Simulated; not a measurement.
Computed with DFT PBE, scalar-relativistic, plane waves, PAW. All cells share a 420 eV cutoff and Γ-centred k meshes spaced at most about 0.3 Å⁻¹ (about 0.25 or finer for metals, 2π included). No spin polarisation.

Temperature and zero-point effects are left out.

Two relaxed structures of Al₂B₂As:

1.

Space group P-3m1 (No. 164). a = 3.633 Å, b = 3.633 Å, c = 5.811 Å, α = 90.00°, β = 90.00°, γ = 120.00°
```tsv
atom	site	symmetry	x	y	z
Al	2d	3m.	0.3333	0.6667	0.6467
B	2d	3m.	0.3333	0.6667	0.2532
As	1a	-3m.	0.0000	0.0000	0.0000
```

2.

Space group Cmmm (No. 65). a = 2.998 Å, b = 13.418 Å, c = 3.192 Å, α = 90.00°, β = 90.00°, γ = 90.00°
| atom | site | symmetry | x | y | z |
| --- | --- | --- | --- | --- | --- |
| Al | 4i | m2m | 0.0000 | 0.6454 | 0.0000 |
| B | 4j | m2m | 0.0000 | 0.7734 | 0.5000 |
| As | 2d | mmm | 0.0000 | 0.0000 | 0.5000 |

Task: Which would you expect to be lower, and how large is the difference?

Result: Cell 2 is lower, by 208 meV/atom. Cell 1 has space group P-3m1 (No. 164), 13.3 Å³/atom and no gap on its mesh; cell 2 has space group Cmmm (No. 65), 12.8 Å³/atom and no gap. Counting As or B atoms around Al (for each partner element, those within 1.25 times its shortest distance or 1.15 times the sum of covalent radii, where it is the nearest in units of that sum or under 1.3), cell 1 has Al 7 and cell 2 has Al 10. Cell 2 holds B–B chains (shortest 1.63 Å); in cell 1 the shortest B–B distance is 3.55 Å. The denser one is the lower, and pressure would at first widen the difference. Even the lower one lies +0.25 eV/atom against the reference forms of the elements (uncorrected), so neither is stable at this level. In cell 1, Al has 4 B at 2.18–2.29 Å, 3 Al at 2.70 Å and 3 As at 2.94 Å; B is surrounded by 4 Al at 2.18–2.29 Å and 3 As at 2.56 Å; around As lie 6 B at 2.56 Å and 6 Al at 2.94 Å. In cell 2, around Al lie 6 B at 2.34–2.45 Å and 4 As at 2.93 Å; B is surrounded by 2 B at 1.63 Å, 6 Al at 2.34–2.45 Å, 2 B at 3.00 Å and 1 As at 3.04 Å; As is surrounded by 8 Al at 2.93 Å, 2 As at 3.00 Å, 2 B at 3.04 Å and 2 As at 3.19 Å. Both come from invented guesses. Shaken at random and relaxed again, cell 1 falls into a cell with space group Cm (No. 8), 141 meV/atom lower, so it is a saddle point or a shallow minimum.

Cells without such a test can be saddle points.
